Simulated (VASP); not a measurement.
Crystal: Cu3N.

```
CELL_PARAMETERS angstrom
3.82000 0.00000 0.00000
0.00000 3.82000 0.00000
0.00000 0.00000 3.82000
ATOMIC_POSITIONS crystal
Cu 0.50000 0.00000 0.00000
Cu 0.00000 0.50000 0.00000
Cu 0.00000 0.00000 0.50000
N 0.00000 0.00000 0.00000
```

The cell was built by a generator and needn't be a form met in nature.

- Program: VASP 6.6.1
- Task: relaxation of cell and atoms
- Functional: LDA
- Potentials or basis: VASP PAW LDA potentials, release 64 (Cu, N)
- Cutoff: 600 eV
- k mesh: 8 × 8 × 8
- Occupations: gaussian, width 0.02 eV
- Spin: no spin polarisation

At the start: pressure -9.0 GPa; volume 13.94 Å³/atom.

Q: Where does the relaxation end?

A: Over 3 steps the energy falls by 29.4 meV/atom and the volume is 12.96 Å³/atom (-7.0 %); space group Pm-3m (No. 221, to 0.05 Å).

The path:
| step | energy change (eV) | largest force (eV/Å) | pressure (GPa) | volume (Å³) |
| --- | --- | --- | --- | --- |
| 1 | 0.0000 | 0.0000 | -8.96 | 55.74 |
| 2 | -0.0743 | 0.0000 | 6.64 | 49.69 |
| 3 | -0.1176 | 0.0000 | 0.00 | 51.83 |

Final structure:
```yaml
crystal:
  lattice:
    - [3.72852, 0.00000, 0.00000]
    - [0.00000, 3.72852, 0.00000]
    - [0.00000, 0.00000, 3.72852]
  atoms:
    - { symbol: Cu, position: [0.50000, 0.00000, 0.00000] }
    - { symbol: Cu, position: [0.00000, 0.50000, 0.00000] }
    - { symbol: Cu, position: [0.00000, 0.00000, 0.50000] }
    - { symbol: N, position: [0.00000, 0.00000, 0.00000] }
```

Caveat: the run has no spin polarisation.

Cost: the LDA cell relaxation behind this (4 atoms in its input) needed 1.8 min of wall time on one MPI rank of Intel Xeon Platinum 8488C (Sapphire Rapids). Launch command: `mpirun -np 1 vasp_std > vasp.out`. The host was shared, so the time is rough.
